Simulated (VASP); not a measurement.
# GeH₂S: constrained RPA: how the levels kept from screening move one pair's Coulomb integrals

GeH₂S, molecule in box, 4 atoms in the cell. PBE, constrained RPA for the effective Coulomb interaction; PAW potentials S_GW, Ge_d_GW, H_GW (PBE set).

Room added around the molecule (Å): 8; Target states: HOMO and LUMO; Empty bands asked for: 291; Cutoff of the response function (eV): 80.

## Input

INCAR.step1:
```
ALGO = Normal
EDIFF = 1E-7
ENCUT = 420
GGA = PE
ISMEAR = -1
LASPH = True
LCHARG = False
LWAVE = True
NELM = 150
PREC = Accurate
SIGMA = 0.02
```

INCAR.step2, as INCAR.step1 but for:
```
- NELM = 150
+ LOPTICS = True
+ NBANDS = 302
+ NELM = 40
+ NELMIN = 12
```

INCAR.step3:
```
ALGO = CRPA
ENCUT = 420
ENCUTGW = 80
GGA = PE
ISMEAR = -1
LASPH = True
LCHARG = False
LOCALIZED_BASIS = BLOCH
LWAVE = False
NBANDS = 304
NTARGET_STATES = 11 12
PREC = Accurate
PRECFOCK = Fast
SIGMA = 0.02
```

INCAR.step4, as INCAR.step3 but for:
```
+ NCRPA_BANDS = 11 12
```

INCAR.step5 to INCAR.step6 change the same tag again: NCRPA_BANDS = 10 11 12 13, 9 10 11 12 13 14.

KPOINTS:
```
k-points
0
Gamma
  1 1 1
```

POSCAR:
```
GeH2S
1.0
    9.6200000000      0.0000000000      0.0000000000
    0.0000000000     10.5700000000      0.0000000000
    0.0000000000      0.0000000000      9.5100000000
S Ge H
1 1 2
Direct
    0.4571673600      0.3785383200      0.5271188200
    0.4157536400      0.5620482500      0.4203575200
    0.5842463600      0.4012157000      0.5796424800
    0.5615852400      0.6214616800      0.4649632000
```

Commands (each step's output is kept before the next begins):
```
cat potpaw_PBE.64/S_GW/POTCAR potpaw_PBE.64/Ge_d_GW/POTCAR potpaw_PBE.64/H_GW/POTCAR > POTCAR
cp INCAR.step1 INCAR
mpirun -np 4 vasp_std > vasp.out
cp INCAR.step2 INCAR
mpirun -np 4 vasp_std > vasp.out
cp INCAR.step3 INCAR
mpirun -np 4 vasp_std > vasp.out
rm WFULL*.tmp
cp INCAR.step4 INCAR
mpirun -np 4 vasp_std > vasp.out
rm WFULL*.tmp
cp INCAR.step5 INCAR
mpirun -np 4 vasp_std > vasp.out
rm WFULL*.tmp
cp INCAR.step6 INCAR
mpirun -np 4 vasp_std > vasp.out
```

## Result

- Smallest screened Coulomb mean in the table (eV): 6.82
- Largest (eV): 7.10

The same integrals with different levels kept from screening:

| Transitions left out of the screening | Number of target states | Screened Coulomb mean (eV) | Screened exchange between states (eV) | Bare exchange between states (eV) |
|---|---|---|---|---|
| nothing | 2 | 6.82 | 0.27 | 0.66 |
| HOMO and LUMO (bands 11 to 12) | 2 | 6.82 | 0.42 | 0.66 |
| HOMO-1 to LUMO+1 (bands 10 to 13) | 2 | 6.99 | 0.42 | 0.66 |
| HOMO-2 to LUMO+2 (bands 9 to 14) | 2 | 7.10 | 0.42 | 0.66 |

Target levels:

| Band | Energy (eV) | Occupation |
|---|---|---|
| 11 | -5.74 | 1.00 |
| 12 | -2.97 | 0.00 |

VASP 6.6.1 took 85 s on 4 cores (Intel Xeon 6975P-C (Granite Rapids)), a shared host.
